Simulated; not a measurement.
Two free-standing sheets computed with a PAW code: P (buckled honeycomb monolayer, relaxed with r2SCAN, a = 3.273 Å); SiS2 (2H monolayer, relaxed with r2SCAN, a = 3.230 Å). Levels count from the vacuum; they are Kohn-Sham or hybrid levels of free sheets, without interface dipoles, strain from stacking or quasiparticle shifts. Computed values alone, no measurements; non-magnetic cells, some hypothetical.

```csv
level,P valence top (eV),P conduction bottom (eV),SiS2 valence top (eV),SiS2 conduction bottom (eV)
r2SCAN,-6.39,-4.25,-5.81,-5.35
HSE06,-6.71,-4.04,-6.07,-5.16
PBE0,-7.08,-3.70,-6.43,-4.81
```

Problem. Work out the band offsets of the pair with HSE06.

Solution. Valence offset: -6.07 − (-6.71) = 0.64 eV, with SiS2 on top. Conduction offset: |-4.04 − (-5.16)| = 1.12 eV, with SiS2 lower.

Problem. Which type of alignment is that, and where do carriers collect?

Solution. Type I: both edges of SiS2 lie inside the gap of P, so electrons and holes collect in SiS2. All levels in the table give this type.

Problem. What is the lattice mismatch?

Solution. (3.230 − 3.273)/3.273 = -1.3 %, small enough for a commensurate stack with little strain.

Problem. Do the edges of SiS2 straddle the water redox levels at pH 0, −4.44 and −5.67 eV?

Solution. The conduction bottom, -5.16 eV, lies 0.72 eV below H⁺/H₂, and the valence top, -6.07 eV, 0.40 eV below O₂/H₂O: no.

Where an edge lies off the special points, it is a point of the mesh or the k point where a search put PBE's edge or least direct gap, reused for the other functionals, whose own edges may lie a little apart.

The meshes of the hybrids are coarse, so their gaps aren't converged to the digits shown.

Run times: 12 timed runs behind this (inputs of 2 to 3 atoms) took 1.8 to 35 s of wall time each (median 9.6 s), on 2 threads of AMD EPYC 7R13 (Zen 3), plus one NVIDIA H100 GPU for 8 of the runs. Of these: PBE band structure (2 runs), 1.8 to 5.1 s each on 2 threads; PBE0 single point (2 runs), 10 to 35 s each on one NVIDIA H100 GPU, with 2 threads. This isn't a like-for-like benchmark. The hosts were shared, and the program was a development build.
